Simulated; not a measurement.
# TiS (P-6m2): further runs

The runs below take TiS through single point, with LDA+U.

Program: an electronic-structure code. These are calculated values, not measurements. Logs are shortened: lines on timing, memory, paths and dates and some standing lists are left out, and cuts for length are marked.

**1. The structure**

It takes space group P-6m2 (No. 187, hexagonal). Conventional cell: a = 3.609 Å, b = 3.609 Å, c = 3.522 Å, α = 90.00°, β = 90.00°, γ = 120.00°. Ti (site symmetry -6m2) is surrounded by 6 S at 2.73 Å. Around S (site symmetry -6m2) lie 6 Ti at 2.73 Å.

The cell comes from a database or a generator and needn't be the stable form of this composition.

**2. Single point, LDA+U, collinear spin, random start**

The input, input.yaml:

```yaml
crystal:
  lattice:
    - [3.60865777, 0.0, 0.0]
    - [-1.80432888, 3.1251893, 0.0]
    - [0.0, 0.0, 3.52187119]
  atoms:
    - { symbol: Ti, position: [0.0, 0.0, 0.0], spin: 0.89 }
    - { symbol: S, position: [0.6666666667, 0.3333333333, 0.5] }
hamiltonian:
  xc: lda
  pseudopotentials: { kind: paw }
  hubbard: { sites: [{ species: Ti, l: d, u_eff: 3.0 }] }
magnetization:
  spin_polarized: true
kpoints:
  mp_grid: { grid: [6, 6, 5] }
scf:
  occupations: { method: gaussian, width: 0.05 }
output:
  forces: true
  stress: true
  eigenvalues: true
  write_density: true
  write_potential: true
  elf: true
  volumetric_format: npy
```

Potentials or basis: built-in PAW.

On the command line:

```sh
$ dft run input.yaml --threads 2 --pin off --max-ram 5632MiB --backend cpu --events-out ev --progress --plain --runs-dir out
```

Output:

```text
Warning: RAYON_NUM_THREADS=2 ignored (pool sized by the plan → 2); use --threads N
Ti: projections on atomic orbitals take those of the free atom [Ne] 3s2 3p6 3d2 4s2, of charge +0.00 (hamiltonian.pseudopotentials.projection_atoms); the dataset's partial waves leave at most 4.1e-7 of an orbital's norm unspanned inside its sphere
S: projections on atomic orbitals take those of the free atom [Ne] 3s2 3p4, of charge +0.00 (hamiltonian.pseudopotentials.projection_atoms); the dataset's partial waves leave at most 1.6e-7 of an orbital's norm unspanned inside its sphere
Engine: dft, x86_64-unknown-linux-gnu
Pseudopotentials: kind: paw
Pseudopotential: Ti, paw, valence charge 12, recommended cutoff 420 eV (normal), Ti.paw
Pseudopotential: S, paw, valence charge 6, recommended cutoff 420 eV (normal), S.paw
Functional definition: SPW92
  exchange = slater_x
  correlation = pw_c
Crystal: 2 atoms, lattice volume = 39.719 Å³
Basis set: ecut = 420 eV, 767 PW (Γ)
Bands: 14, of which v1, the nominal top of the filled ones, is band 9 counted from 1 (8 counted from 0)
Symmetry: 12 space group operations
Space group: P-6m2 (ITA 187), of the structure as read, at distance tolerance 3.4e-5 Å
Magnetic group: BNS 187.209 (UNI 1439), of the structure as read, at distance tolerance 3.4e-5 Å
k-points: 21 of 180 (time reversal used)
Non-local potential: Ti, projectors of the file, l = 0: 3, l = 1: 2, l = 2: 3, l = 3: 1
Non-local potential: S, projectors of the file, l = 0: 2, l = 1: 2, l = 2: 2
PAW form: soft (Blöchl's): semilocal exchange-correlation on the pseudo side does not see the compensation charge
PAW frozen core: Ti, regenerated for the run's functional, and the local potential with it (the file was generated under x = pbe(κ = 0.804, μ = 0.2195149727645171), c = pbe(β = 0.06672455060314922))
PAW frozen core: S, regenerated for the run's functional, and the local potential with it (the file was generated under x = pbe(κ = 0.804, μ = 0.2195149727645171), c = pbe(β = 0.06672455060314922))
PAW one-centre angular grid: Ti, 590 points (default); XC on 64 Gauss nodes
PAW one-centre angular grid: S, 110 points (default); XC on 64 Gauss nodes
Initial density: superposition of atomic densities (chi_scale 0.1, normalization cell, long waves kept (reshape's long-wave potential 0.00 eV rms))
Starting moments: Σ|m| = 0.89 μB on 1 of 2 sites
Initial wavefunctions: pseudopotential atomic-orbital guess
Functional: x = slater, c = lda
iter 1 solved again at ethr=2.19e-3 eV; its pass at ethr=3.10e-3 eV (dr2=3.94e-1 eV) is discarded
SCF iter   1: F=—  HF=-3318.770940 eV  |F-HF|=—  |Δ(HF+E_count)|=         —  Δρ=1.77e-2 (↑1.77e-2 ↓1.39e-2)  dr2=3.94e-1  dr2_m=2.01e-2  M=1.000 μB ∫|m|=1.145 μB  β_m=1.00  ethr=2.19e-3  ⟨swp⟩=1.0  Hψ=3914  notcnv=0
preconditioner: auto → none  [insulator: Δε(μ)=0.052 eV  Ē_g=6.973 eV  σ=0.050 eV  W_gap=0.53  n_scr=8 (ndim 8)  ℏωp=18.6 eV  f_vac=0.000  D(μ)=4.10/eV (n_scr^D=58)  ε∞_Penn≈8.1]
SCF iter   2: F=—  HF=-3318.796008 eV  |F-HF|=—  |Δ(HF+E_count)|=   2.51e-2  Δρ=9.59e-3 (↑9.59e-3 ↓6.55e-3)  dr2=6.48e-2  dr2_m=2.08e-3  M=1.023 μB ∫|m|=1.181 μB  β_m=1.00  ethr=2.19e-3  ⟨swp⟩=2.4  Hψ=1021  notcnv=0
SCF iter   3: F=—  HF=-3318.831876 eV  |F-HF|=—  |Δ(HF+E_count)|=   3.59e-2  Δρ=1.34e-2 (↑1.34e-2 ↓8.17e-3)  dr2=4.16e-2  dr2_m=3.18e-2  M=1.299 μB ∫|m|=1.456 μB  β_m=1.00  ethr=3.60e-4  ⟨swp⟩=2.0  Hψ=1020  notcnv=0  defer=15
SCF iter   4: F=—  HF=-3318.878282 eV  |F-HF|=—  |Δ(HF+E_count)|=   4.64e-2  Δρ=7.92e-3 (↑7.92e-3 ↓6.03e-3)  dr2=8.29e-3  dr2_m=1.57e-2  M=1.521 μB ∫|m|=1.673 μB  β_m=1.00  ethr=2.31e-4  ⟨swp⟩=2.5  Hψ=997  notcnv=0  defer=15
SCF iter   5: F=—  HF=-3318.937701 eV  |F-HF|=—  |Δ(HF+E_count)|=   5.94e-2  Δρ=7.00e-3 (↑7.00e-3 ↓4.61e-3)  dr2=5.09e-3  dr2_m=1.15e-2  M=1.701 μB ∫|m|=1.861 μB  β_m=1.00  ethr=4.60e-5  ⟨swp⟩=2.5  Hψ=1090  notcnv=0  defer=15
SCF iter   6: F=—  HF=-3318.989894 eV  |F-HF|=—  |Δ(HF+E_count)|=   5.22e-2  Δρ=5.12e-3 (↑5.12e-3 ↓2.11e-3)  dr2=5.95e-3  dr2_m=3.56e-3  M=1.777 μB ∫|m|=1.951 μB  β_m=1.00  ethr=2.83e-5  ⟨swp⟩=2.4  Hψ=1013  notcnv=0  defer=14
SCF iter   7: F=—  HF=-3319.037905 eV  |F-HF|=—  |Δ(HF+E_count)|=   4.80e-2  Δρ=7.31e-3 (↑7.31e-3 ↓2.46e-3)  dr2=1.97e-2  dr2_m=3.69e-3  M=1.828 μB ∫|m|=2.015 μB  β_m=0.30  ethr=2.83e-5  ⟨swp⟩=1.3  Hψ=720  notcnv=0  defer=13
Mixer restart at iter 7: flushing history
spin-set hold released at iteration 7 (site moments contracting): the magnetisation degrees of freedom join the quasi-Newton model from the next iteration; the mixer history was flushed
SCF iter   8: F=—  HF=-3319.071395 eV  |F-HF|=—  |Δ(HF+E_count)|=   3.35e-2  Δρ=6.96e-3 (↑6.96e-3 ↓2.89e-3)  dr2=1.18e-2  dr2_m=4.95e-3  M=1.868 μB ∫|m|=2.050 μB  β_m=0.56  ethr=2.83e-5  ⟨swp⟩=2.0  Hψ=1142  notcnv=0  defer=13
SCF iter   9: F=—  HF=-3319.174516 eV  |F-HF|=—  |Δ(HF+E_count)|=   1.03e-1  Δρ=1.37e-2 (↑1.37e-2 ↓2.36e-3)  dr2=9.19e-2  dr2_m=1.76e-2  M=1.988 μB ∫|m|=2.200 μB  β_m=0.14  ethr=2.83e-5  ⟨swp⟩=2.1  Hψ=1202  notcnv=0  defer=12
SCF iter  10: F=—  HF=-3319.181078 eV  |F-HF|=—  |Δ(HF+E_count)|=   6.56e-3  Δρ=5.96e-3 (↑5.96e-3 ↓2.23e-3)  dr2=3.45e-3  dr2_m=5.64e-3  M=1.989 μB ∫|m|=2.179 μB  β_m=0.48  ethr=2.83e-5  ⟨swp⟩=2.4  Hψ=1365  notcnv=0  defer=15
SCF iter  11: F=—  HF=-3319.198911 eV  |F-HF|=—  |Δ(HF+E_count)|=   1.78e-2  Δρ=2.75e-3 (↑2.75e-3 ↓8.11e-4)  dr2=9.06e-4  dr2_m=1.10e-3  M=1.991 μB ∫|m|=2.172 μB  β_m=0.65  ethr=1.92e-5  ⟨swp⟩=2.2  Hψ=1074  notcnv=0  defer=16
SCF iter  12: F=—  HF=-3319.202780 eV  |F-HF|=—  |Δ(HF+E_count)|=   3.87e-3  Δρ=3.09e-3 (↑3.09e-3 ↓1.29e-3)  dr2=1.70e-3  dr2_m=1.29e-3  M=1.990 μB ∫|m|=2.160 μB  β_m=0.75  ethr=5.03e-6  ⟨swp⟩=2.1  Hψ=1138  notcnv=0  defer=16
SCF iter  13: F=—  HF=-3319.204906 eV  |F-HF|=—  |Δ(HF+E_count)|=   2.13e-3  Δρ=8.99e-4 (↑8.99e-4 ↓2.61e-4)  dr2=1.81e-4  dr2_m=8.23e-5  M=1.989 μB ∫|m|=2.162 μB  β_m=0.70  ethr=5.03e-6  ⟨swp⟩=2.0  Hψ=1200  notcnv=0  defer=17
[... 27 lines left out ...]
SCF 3 converged in 2 iterations: F = -3319.430934 eV  dr2 = 2.51e-9
Symmetry: 2 space group operations
k-points: 60 of 180 (time reversal used)
iter 1 solved again at ethr=1.39e-11 eV; its pass at ethr=5.56e-6 eV (dr2=2.51e-9 eV) is discarded
SCF iter   1: F=—  HF=-3319.430934 eV  |F-HF|=—  |Δ(HF+E_count)|=         —  Δρ=2.32e-6 (↑1.77e-6 ↓2.32e-6)  dr2=2.51e-9  dr2_m=6.35e-10  M=2.000 μB ∫|m|=2.067 μB  ethr=1.39e-11  ⟨swp⟩=1.0  Hψ=10794  notcnv=0
SCF iter   2: F=—  HF=-3319.430934 eV  |F-HF|=—  |Δ(HF+E_count)|=   6.85e-8  Δρ=1.84e-5 (↑1.82e-5 ↓1.84e-5)  dr2=4.33e-7  dr2_m=1.35e-8  M=2.000 μB ∫|m|=2.067 μB  ethr=5.56e-6  ⟨swp⟩=1.0  Hψ=8041  notcnv=0
SCF iter   3: F=-3319.430934 eV  HF=-3319.430934 eV  |F-HF|=5.32e-11  |Δ(HF+E_count)|=   9.72e-9  Δρ=2.11e-6 (↑1.65e-6 ↓2.11e-6)  dr2=2.02e-9  dr2_m=4.09e-10  M=2.000 μB ∫|m|=2.067 μB  ethr=5.56e-10  ⟨swp⟩=1.0  Hψ=4008  notcnv=0
an SCF along what the orbitals of the run's state read of its open shells (or to have them read: on a GPU, or by another smearing), with 10 of the crystal's symmetry operations given up (60 k-points in place of 21), reached no lower state that the run goes on to. This is no proof of a minimum
Symmetry: 6 space group operations
k-points: 27 of 180 (time reversal used)
iter 1 solved again at ethr=3.85e-12 eV; its pass at ethr=5.56e-6 eV (dr2=6.92e-10 eV) is discarded
SCF iter   1: F=—  HF=-3319.205300 eV  |F-HF|=—  |Δ(HF+E_count)|=         —  Δρ=1.25e-6 (↑1.25e-6 ↓2.52e-7)  dr2=5.47e-10  dr2_m=1.50e-10  M=1.989 μB ∫|m|=2.158 μB  ethr=3.85e-12  ⟨swp⟩=1.0  Hψ=8684  notcnv=0
SCF iter   2: F=—  HF=-3319.205298 eV  |F-HF|=—  |Δ(HF+E_count)|=   1.48e-6  Δρ=2.63e-5 (↑2.63e-5 ↓1.53e-5)  dr2=3.43e-7  dr2_m=3.71e-8  M=1.989 μB ∫|m|=2.158 μB  ethr=5.56e-6  ⟨swp⟩=1.0  Hψ=3642  notcnv=0
SCF iter   3: F=-3319.205300 eV  HF=-3319.205300 eV  |F-HF|=6.27e-9  |Δ(HF+E_count)|=   1.46e-6  Δρ=3.27e-6 (↑3.27e-6 ↓1.31e-6)  dr2=9.97e-9  dr2_m=7.57e-10  M=1.989 μB ∫|m|=2.158 μB  ethr=5.56e-10  ⟨swp⟩=1.0  Hψ=1728  notcnv=0
SCF 4 converged in 3 iterations: F = -3319.205300 eV  dr2 = 9.97e-9
an SCF from an earlier converged SCF that another search, or another magnetic order, replaced, along what its orbitals showed of its open shells (or to have them read), with 6 of the crystal's symmetry operations given up (27 k-points in place of 21), reached no lower state that the run goes on to. This is no proof of a minimum
SCF converged after 2 iterations
Stability not told: the lowest value that the SCF's own minimisation read on its close, 1.2e-1 (residual 4.9e-4), is positive but too near zero to vouch for directions that it does not look along: no lower mode is shown, and none is ruled out
Magnetization: 2.0000 μB (10.0000 up, 8.0000 down)
Absolute magnetization: 2.0673 μB (∫|ρ↑−ρ↓|, with the PAW one-centre terms)
Spin contamination: 0.0110 ħ² per cell (⟨S²⟩ above its minimum at these occupations)
Per-site moments (μB) at R_I (Å): [(1.5939566474076594, 1.1252783616936988), (-0.02213002498318499, 1.1252783616936988)]
Free energy (F): -3319.430934 eV
Harris-Foulkes:  -3319.430934 eV  (|F-HF|=1.22e-9)
Internal energy: -3319.430661 eV  (E = F + TS)
E sigma→0 (E₀):  -3319.430797 eV
Entropy (-TS):   -0.000273 eV (-0.137 meV/atom)
Fermi energy:    9.822227 eV
--- Per-component energies (eV) ---
  E_band       = -196.085638
  E_kinetic    = 376.792635
  E_local      = -1131.498631  (includes V_loc(G=0)·N_el)
  E_nonlocal   = 45.582216
  E_hartree    = 450.534909
  E_xc         = -191.347196
  E_vxc        = -207.393935  (∫ρ·V_xc dr)
  E_hubbard    = 1.203661  (on-site DFT+U / exact-exchange correction)
  E_vhub       = -1.575675  (the Hubbard potential's part of the band-sum identity)
  E_paw        = -1569.429944  (= ΣΔE_a)
  E_vpaw       = -179.063107  (= ΣTr[D̂ρ^β])
  E_aug_tail   = 0.000109  (compensation charges beyond the density's cutoff)
  E_ewald      = -1301.747568
  E_core_change = 0.479148  (= ΣΔE_core)
  E_smearing   = -0.000273  (= −TS)
  E_closure    = 0.000000  (closes the sum)
  Σ components = -3319.430934   (vs F -3319.430934, Δ=0.00e0)
--- Forces (eV/Å), atoms counted from 1 ---
  atom   1  Ti     0.00000000     0.17248548    -0.00000000
  atom   2  S     -0.00000000    -0.17247371    -0.00000000
  max |Σ_I F_I| component: 1.18e-5 eV/Å
--- Stress (GPa, compression-positive) ---
       -6.217440      -0.000000      -0.000000
       -0.000000      -6.859465      -0.000000
       -0.000000      -0.000000     -14.416181
  P = ⅓ Tr σ = -9.1644 GPa (-91.644 kbar)
--- Band table (eV; the first three rows and the last of 78) ---
  k-point 0 ↑: bands = ["-48.0494", "-24.6858", "-24.5580", "-24.5428", "-4.6916", "5.9197", "6.2260", "6.8562", "6.9570", "9.8846", "10.5657", "10.9573", "11.0455", "11.5316"]
  k-point 1 ↑: bands = ["-48.0485", "-24.6840", "-24.5647", "-24.5562", "-4.4228", "4.4793", "6.1826", "7.0602", "7.7230", "9.0847", "10.3718", "11.3611", "11.7615", "11.7717"]
  k-point 2 ↑: bands = ["-48.0485", "-24.6812", "-24.5988", "-24.5533", "-3.9013", "2.7494", "6.9081", "7.3248", "7.9322", "8.5949", "10.0699", "11.3185", "11.3539", "13.4292"]
  k-point 38 ↓: bands = ["-46.5378", "-23.3178", "-23.1048", "-23.0392", "-3.1386", "4.5917", "4.8348", "6.0840", "10.5066", "12.3712", "12.5522", "13.4116", "13.5035", "13.9781"]
Occupation matrices written to <dir>
```

It took 89 s on 2 threads of Intel Xeon at 2.50GHz (Skylake/Cascade Lake), shared host; peak memory 0.48 GiB.

What came out:

- Free energy: -3319.4309 eV
- Pressure: -9.2 GPa
- Largest force: 0.172 eV/Å
- Band gap on the k mesh: none (metal or under the smearing width)
- Net moment: 2.00 μB per cell
- Absolute moment: 2.07 μB per cell
- Site moments: Ti +1.59; S -0.02 μB

Forces on the atoms (eV/Å):
```
Ti   0.000  0.172  0.000
S    0.000 -0.172  0.000
```

Eigenvalues of the final occupation matrices:
| site | spin | trace | eigenvalues |
| --- | --- | --- | --- |
| site 1 | 1 | 2.30 | 0.12 0.15 0.16 0.93 0.95 |
| site 1 | 2 | 0.35 | 0.04 0.05 0.05 0.11 0.11 |

Caveat: the magnetic or orbital state may not be the lowest; the PAW data sets come from PBE, with cores solved anew for the run's functional, which leaves a small shift of forces and pressure.

**3. Single point, LDA+U, collinear spin, random start**

The input, input.yaml:

```yaml
crystal:
  lattice:
    - [3.60865777, 0.0, 0.0]
    - [-1.80432888, 3.1251893, 0.0]
    - [0.0, 0.0, 3.52187119]
  atoms:
    - { symbol: Ti, position: [0.0, 0.0, 0.0], spin: -0.1 }
    - { symbol: S, position: [0.6666666667, 0.3333333333, 0.5] }
hamiltonian:
  xc: lda
  pseudopotentials: { kind: paw }
  hubbard: { sites: [{ species: Ti, l: d, u_eff: 5.0 }] }
magnetization:
  spin_polarized: true
kpoints:
  mp_grid: { grid: [6, 6, 5] }
scf:
  occupations: { method: gaussian, width: 0.05 }
output:
  forces: true
  stress: true
  eigenvalues: true
```

Potentials or basis: built-in PAW.

On the command line:

```sh
$ dft run input.yaml --threads 2 --pin off --max-ram 5632MiB --backend cpu --events-out ev --progress --plain --runs-dir out
```

Run time: 2.1 min. Hardware: 2 threads of Intel Xeon at 2.50GHz (Skylake/Cascade Lake), shared host; peak memory 0.5 GiB.

The run converged. Its results:

```yaml
Free_energy: -3318.7320 eV
Pressure: -4.8 GPa
Largest_force: 0.208 eV/Å
Band_gap_on_the_k_mesh: 0.55 eV, indirect (least direct gap 0.87 eV)
Net_moment: -2.00 μB per cell
Absolute_moment: 2.06 μB per cell
Site_moments: Ti -1.63; S +0.02 μB
```

Forces on the atoms (eV/Å):
```
Ti   0.000  0.208  0.000
S    0.000 -0.208  0.000
```

Stress tensor (GPa, compression positive):
```
 -1.55   0.00   0.00
  0.00  -2.44   0.00
  0.00   0.00 -10.40
```

Levels at points of the mesh, in eV from the valence-band top:
Spin up:
```csv
k point,band 6,band 7,band 8,band 9,band 10,band 11
"(0.00, 0.00, 0.00)",-2.44,-2.09,-2.02,0.87,2.34,3.33
"(0.00, -0.50, 0.00)",-5.78,-2.57,-2.44,1.35,3.10,3.73
"(-0.50, 0.00, 0.00)",-5.77,-2.60,-2.43,1.40,3.02,3.81
```
Spin down:
| k point | band 6 | band 7 | band 8 | band 9 | band 10 | band 11 | band 12 | band 13 | band 14 |
| --- | --- | --- | --- | --- | --- | --- | --- | --- | --- |
| (0.00, 0.00, 0.00) | -4.36 | -4.26 | -2.56 | -2.27 | 0.00 | 1.04 | 2.18 | 2.23 | 2.73 |
| (0.00, -0.50, 0.00) | -6.36 | -3.23 | -3.00 | -2.65 | -1.70 | 1.83 | 1.95 | 3.07 | 3.13 |
| (-0.50, 0.00, 0.00) | -6.52 | -3.93 | -2.71 | -2.65 | -1.50 | 1.92 | 2.42 | 3.10 | 3.10 |

Eigenvalues of the final occupation matrices:
| site | spin | trace | eigenvalues |
| --- | --- | --- | --- |
| site 1 | 1 | 0.30 | 0.03 0.04 0.04 0.09 0.10 |
| site 1 | 2 | 2.26 | 0.07 0.12 0.13 0.97 0.98 |

Caveat: the magnetic or orbital state may not be the lowest; odd divisions of the mesh miss points on the zone boundary, where band edges often lie, so the gap on the mesh can be too wide; the PAW data sets come from PBE, with cores solved anew for the run's functional, which leaves a small shift of forces and pressure.
